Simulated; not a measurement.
Computed with an electronic-structure code, DFT PBE, scalar-relativistic, plane waves, PAW. All cells share a 420 eV cutoff and Γ-centred k meshes spaced at most about 0.3 Å⁻¹ (about 0.25 or finer for metals, 2π included). No spin polarisation in the final relaxations.

These are static total energies at zero pressure.

Two relaxed structures of ZnCd₃Te₄:

A.

```yaml
crystal:
  lattice:
    - [4.59589, 0.00000, 0.00000]
    - [0.00000, 4.59589, 0.00000]
    - [0.00000, 0.00000, 13.06046]
  atoms:
    - { symbol: Zn, position: [0.00000, 0.00000, 0.00000] }
    - { symbol: Cd, position: [0.50000, 0.50000, 0.75895] }
    - { symbol: Cd, position: [0.00000, 0.00000, 0.50000] }
    - { symbol: Cd, position: [0.50000, 0.50000, 0.24105] }
    - { symbol: Te, position: [0.50000, 0.00000, 0.62949] }
    - { symbol: Te, position: [0.00000, 0.50000, 0.37051] }
    - { symbol: Te, position: [0.50000, 0.00000, 0.11099] }
    - { symbol: Te, position: [0.00000, 0.50000, 0.88901] }
```

B.

```yaml
crystal:
  lattice:
    - [4.28277, 0.00000, 0.00000]
    - [0.00000, 4.28277, 0.00000]
    - [0.00000, 0.00000, 12.06650]
  atoms:
    - { symbol: Zn, position: [0.50000, 0.50000, 0.50000] }
    - { symbol: Cd, position: [0.00000, 0.00000, 0.74775] }
    - { symbol: Cd, position: [0.00000, 0.00000, 0.25225] }
    - { symbol: Cd, position: [0.50000, 0.50000, 0.00000] }
    - { symbol: Te, position: [0.00000, 0.00000, 0.50000] }
    - { symbol: Te, position: [0.50000, 0.50000, 0.26218] }
    - { symbol: Te, position: [0.00000, 0.00000, 0.00000] }
    - { symbol: Te, position: [0.50000, 0.50000, 0.73782] }
```

Question: Which would you expect to be lower, and how large is the difference?

Answer: A is lower, by 215 meV/atom. A has Zn and Cd ordered on zinc blende sites, space group P-4m2 (No. 115), 34.5 Å³/atom and a gap of 0.64 eV on its mesh; B has Zn and Cd ordered on rock salt sites, space group P4/mmm (No. 123), 27.7 Å³/atom and no gap. Counting Te atoms around Cd and Zn (those within 1.25 times the shortest such distance or 1.15 times the sum of covalent radii), A has Zn 4, Cd 4 and B has Zn 6, Cd 6. The lower one is the more open, so pressure narrows the difference. In A, Zn is surrounded by 4 Te at 2.72 Å; Cd on a site of symmetry 2mm is surrounded by 4 Te at 2.85–2.86 Å; around Te on its first site lie 4 Cd at 2.85 Å; 2 more sites not described. In B, Zn is surrounded by 6 Te at 2.87–3.03 Å; Cd on a site of symmetry 4mm is surrounded by 6 Te at 2.99–3.04 Å; Te on a site of symmetry 4/mmm has 2 Cd at 2.99 Å and 4 Zn at 3.03 Å; 3 more sites not described. Both come from invented guesses.

These runs have no spin–orbit coupling, which can matter for Te. Kohn–Sham gaps at this level usually fall short of measured ones. The missing spin–orbit coupling can work the other way here. Cells relaxed within their symmetry can be saddle points.

The preference for A reflects the largely covalent character of these tellurides. With eight valence electrons per cation-anion pair, fourfold coordination lets cation s and p states combine with Te p states into filled bonding bands, separated from the empty antibonding ones. Sixfold coordination in B packs the atoms more densely, at 27.7 against 34.5 Å³/atom, but spreads the same electrons over longer, weaker contacts. The broader, overlapping bands probably account for the lost gap. The ordering agrees with the known behaviour of ZnTe and CdTe, both zinc blende at ambient pressure, with CdTe turning to rock salt under compression.

Within A, the Zn–Te bonds remain clearly shorter than the Cd–Te bonds, 2.72 Å against 2.85–2.86 Å, so Te displacements absorb much of the size mismatch between the cations. The 215 meV/atom separates two coordination types, and says nothing about whether this ordered compound would resist separation into ZnTe and CdTe or disorder on the cation sites.

Cost: of two of the runs behind this (PBE cell relaxation; inputs of 8 atoms), the shorter took 2.9 min of wall time and the longer 6.5 min, on one thread of Intel Xeon at 2.7 GHz. Launch command: `dft run input.yaml --threads 1 --pin off --max-ram 2560MiB --backend cpu --events-out ev --progress --plain --runs-dir out`. The hosts were shared, and the program was a development build.
